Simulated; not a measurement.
Level of theory: DFT PBE, scalar-relativistic, plane waves, PAW. All cells share a 420 eV cutoff and Γ-centred k meshes spaced about 0.3 Å⁻¹ or finer (0.25 for metals, 2π included). No spin polarisation.

These are static total energies at zero pressure.

Compare these two cells of Sn₂Sb₃Te₂, each relaxed at this level.

A.

```
Sn Sb Te
1.0
     2.19439    1.26693   13.05263
    -2.19439    1.26693   13.05263
     0.00000   -2.53386   13.05263
Sn Sb Te
2 3 2
Direct
  0.43331 0.43331 0.43331
  0.56669 0.56669 0.56669
  0.00000 0.00000 0.00000
  0.14089 0.14089 0.14089
  0.85911 0.85911 0.85911
  0.71382 0.71382 0.71382
  0.28618 0.28618 0.28618
```

B.

```
Sn Sb Te
1.0
     2.14733    1.23976   13.72308
    -2.14733    1.23976   13.72308
     0.00000   -2.47952   13.72308
Sn Sb Te
2 3 2
Direct
  0.57492 0.57492 0.57492
  0.42508 0.42508 0.42508
  0.00000 0.00000 0.00000
  0.71064 0.71064 0.71064
  0.28935 0.28935 0.28935
  0.86686 0.86686 0.86686
  0.13314 0.13314 0.13314
```

Question: Which arrangement of the elements on these sites is preferred, and by what margin?

Answer: B is lower, by 22 meV/atom. The two share one framework of sites and differ in which element sits where. A has space group R-3m (No. 166), 31.1 Å³/atom and no gap on its mesh; B has space group R-3m (No. 166), 31.3 Å³/atom and no gap. Counting Sb or Te atoms around Sn (for each partner element, those within 1.25 times its shortest distance or 1.15 times the sum of covalent radii, where it is the nearest in units of that sum or under 1.3), A and B both have Sn 6. Both come from trial cells of a structure search, whose lowest cell (R-3m, 31.2 Å³/atom) lies 17 meV/atom below the lower of the two.

For metals, differences of a few meV/atom aren't resolved. No dispersion correction is applied, so the spacing and binding between layers, chains or molecules are poorly described (R-3m at 31.3 Å³/atom), and this can change margins and order among such cells. These runs have no spin–orbit coupling, which can matter for Sb and Te. In R-3m at 31.1 Å³/atom, R-3m at 31.3 Å³/atom an odd number of electrons in the primitive cell allows no gap without spin; a larger cell or a magnetic state could open one. Cells relaxed within their symmetry can be saddle points.

Timing: 3 of the runs behind this (PBE cell relaxation; inputs of 7 atoms) needed 3.8 to 5.5 min of wall time each, on 1 to 4 threads of AMD EPYC 7R43 (Zen 3) or AMD EPYC 9R45 (Zen 5). Launch command of the longest: `dft run input.yaml --threads 1 --pin off --max-ram 2560MiB --backend cpu --events-out ev --progress --plain --runs-dir out`. The hosts were shared with other jobs. The program was a development build.
